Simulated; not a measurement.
The elements of this relaxed trial crystal are hidden behind letters.

```
lattice vectors (Å)
   5.0774    0.0000    0.0000
  -2.5387    4.3971    0.0000
   0.0000    0.0000    9.0297
fractional positions
X 0.9712 0.6623 0.3815
X 0.3377 0.0288 0.1185
X 0.6910 0.0288 0.3815
X 0.9712 0.3090 0.1185
X 0.3377 0.3090 0.3815
X 0.6910 0.6623 0.1185
X 0.6623 0.6910 0.6185
X 0.0288 0.6910 0.8815
X 0.3090 0.3377 0.8815
X 0.0288 0.3377 0.6185
X 0.3090 0.9712 0.6185
X 0.6623 0.9712 0.8815
Z 0.3333 0.6667 0.2500
Z 0.6667 0.3333 0.7500
```

Method: DFT PBE, scalar-relativistic, plane waves, PAW. Plane waves to 420 eV, a 6×6×4 mesh through Γ for the 14-atom cell and 0.10 eV Gaussian smearing; no spin polarisation.

* Space group: P-31c (No. 163)
* Conventional cell: a = 5.077 Å, c = 9.030 Å
* Volume per atom: 14.40 Å³
* Density: 6.73 g/cm³
* Formation energy: −0.19 eV/atom
* Gap on the 6×6×4 mesh of the 14-atom cell: 0 eV (a metal)

Energies are uncorrected and count from the elements' standard states at the same level.

Q: X is a d-block element of period 4 and Z is a p-block element of period 2. Which elements are they?

A: X = Zn, Z = O, so the formula is Zn6O. Density times volume gives a mean mass of 6.73 × 14.40/1.6605 = 58.4 u per atom, and this set has 58.3 u. Among the elements that the hints allow, noble gases aside, only these give it. Zn has 1 O at 2.18 Å and 12 Zn at 2.70–3.17 Å; around O lie 6 Zn at 2.18 Å.

A structure relaxed within its symmetry needn't be a true minimum. Another cell of the same search, in P3m1, lies 100 meV/atom lower, so this cell isn't the stable form at this level.

Wall time of the runs, where recorded: PBE single point (2 runs, 14 atoms), 63 to 64 s each; PBE cell relaxation (3 runs, 7 to 14 atoms), 67 s to 3.9 min each. They ran on one thread of Arm Neoverse V2. Launch command: `dft run input.yaml --threads 1 --pin off --max-ram 2560MiB --backend cpu --events-out ev --progress --plain --runs-dir out`. This isn't a like-for-like benchmark. The hosts were shared, so the times are rough. The program was a development build.
